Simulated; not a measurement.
Property card for AlAs

Level of theory: DFT PBE, scalar-relativistic, plane waves, PAW.

Plane waves to 420 eV, a k mesh through Γ of 6×6×6 on the computed 10-atom cell and Gaussian smearing (0.02 eV); no spin polarisation.

The structure is relaxed at this level of theory with its symmetry kept, and needn't be the ground state of this composition.

```
Al As
1.0
     0.00000    5.36319    5.36319
     5.36319    0.00000    5.36319
     5.36319    5.36319    0.00000
Al As
5 5
Cartesian
  2.6816 2.6816 2.6816
  9.5153 6.5743 6.5743
  6.5743 9.5153 6.5743
  6.5743 6.5743 9.5153
  9.5153 9.5153 9.5153
  1.2891 1.2891 1.2891
  4.0741 1.2891 4.0741
  4.0741 4.0741 1.2891
  1.2891 4.0741 4.0741
  8.0448 8.0448 8.0448
```

```json
{"Space group": "F-43m (No. 216)", "Volume per atom": "30.85 Å³", "Formation energy from the elements' standard states (uncorrected)": "-0.277 eV/atom", "Kohn–Sham band gap": "1.00 eV", "Orbital (Löwdin) character of the top 1 eV of the valence band": "As 4p 76 %, Al 3p 20 %", "Orbital (Löwdin) character of the lowest 1 eV of the conduction band": "Al 3s 33 %, Al 3p 33 %, As 4p 12 %, As 4s 12 %, unprojected 11 %", "Bader charge by site (e)": "Al (1 in the cell) 2.02, Al (4 in the cell) 1.89, As (4 in the cell) -1.92, As (1 in the cell) -1.89"}
```

Another cell of AlAs relaxed alike, in Pbcn, lies 77 meV/atom lower, so this cell isn't the stable form at this level.

The cell was found from a structure generator's guess, not taken from experiment. Kohn–Sham gaps at this level usually fall short of measured ones. Löwdin shares on free-atom orbitals overweight diffuse shells in the empty bands.

Wall times, where recorded: PBE single point (10 atoms), 5.6 min; PBE cell relaxation (2 runs, 10 to 16 atoms), 1.9 to 10 min each. They ran on one thread of Arm Neoverse V1. Launch command: `dft run input.yaml --threads 1 --pin off --max-ram 2560MiB --backend cpu --events-out ev --progress --plain --runs-dir out`. Each time covers all that its run computed. The hosts were shared with other jobs. The program was a development build.
